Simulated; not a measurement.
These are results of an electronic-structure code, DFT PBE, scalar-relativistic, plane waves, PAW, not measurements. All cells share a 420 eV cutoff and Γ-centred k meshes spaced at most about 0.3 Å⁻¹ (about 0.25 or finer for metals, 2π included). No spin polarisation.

Temperature and zero-point effects are left out.

Two relaxed structures of Sc₄InSb:

A.

```yaml
crystal:
  lattice:
    - [0.00000, 4.17300, 4.17300]
    - [4.17300, 0.00000, 4.17300]
    - [4.17300, 4.17300, 0.00000]
  atoms:
    - { symbol: Sc, position: [0.37484, 0.37484, 0.37484] }
    - { symbol: Sc, position: [0.87548, 0.37484, 0.37484] }
    - { symbol: Sc, position: [0.37484, 0.37484, 0.87548] }
    - { symbol: Sc, position: [0.37484, 0.87548, 0.37484] }
    - { symbol: In, position: [0.00000, 0.00000, 0.00000] }
    - { symbol: Sb, position: [0.75000, 0.75000, 0.75000] }
```

B.

```yaml
crystal:
  lattice:
    - [4.84564, 0.00000, 0.00000]
    - [0.00000, 4.84564, 0.00000]
    - [0.00000, 0.00000, 6.80403]
  atoms:
    - { symbol: Sc, position: [0.50000, 0.00000, 0.75341] }
    - { symbol: Sc, position: [0.00000, 0.50000, 0.24659] }
    - { symbol: Sc, position: [0.50000, 0.00000, 0.24659] }
    - { symbol: Sc, position: [0.00000, 0.50000, 0.75341] }
    - { symbol: In, position: [0.00000, 0.00000, 0.00000] }
    - { symbol: Sb, position: [0.50000, 0.50000, 0.50000] }
```

Question: Which is lower in energy, and by how much?

Answer: B is lower, by 260 meV/atom. A has space group F-43m (No. 216), 24.2 Å³/atom and no gap on its mesh; B has space group P4/mmm (No. 123), 26.6 Å³/atom and no gap. Counting In or Sc atoms around Sb (for each partner element, those within 1.25 times its shortest distance or 1.15 times the sum of covalent radii, where it is the nearest in units of that sum or under 1.3; a plus sign parts groups by distance over the sum of covalent radii), A has Sb 12+4 and B has Sb 8. The lower one is the more open, so pressure narrows the difference. In A, Sc is surrounded by 6 Sc at 2.95 Å, 3 In at 3.46 Å and 3 Sb at 3.46 Å; In has 12 Sc at 3.46 Å and 4 Sb at 3.61 Å; Sb has 12 Sc at 3.46 Å and 4 In at 3.61 Å. In B, around Sc lie 2 In at 2.95 Å, 2 Sb at 2.97 Å and 6 Sc at 3.36–3.45 Å; In has 8 Sc at 2.95 Å; Sb is surrounded by 8 Sc at 2.97 Å. Both come from invented guesses.

Spin–orbit coupling, which can matter for Sb, is left out. Cells relaxed within their symmetry can be saddle points.
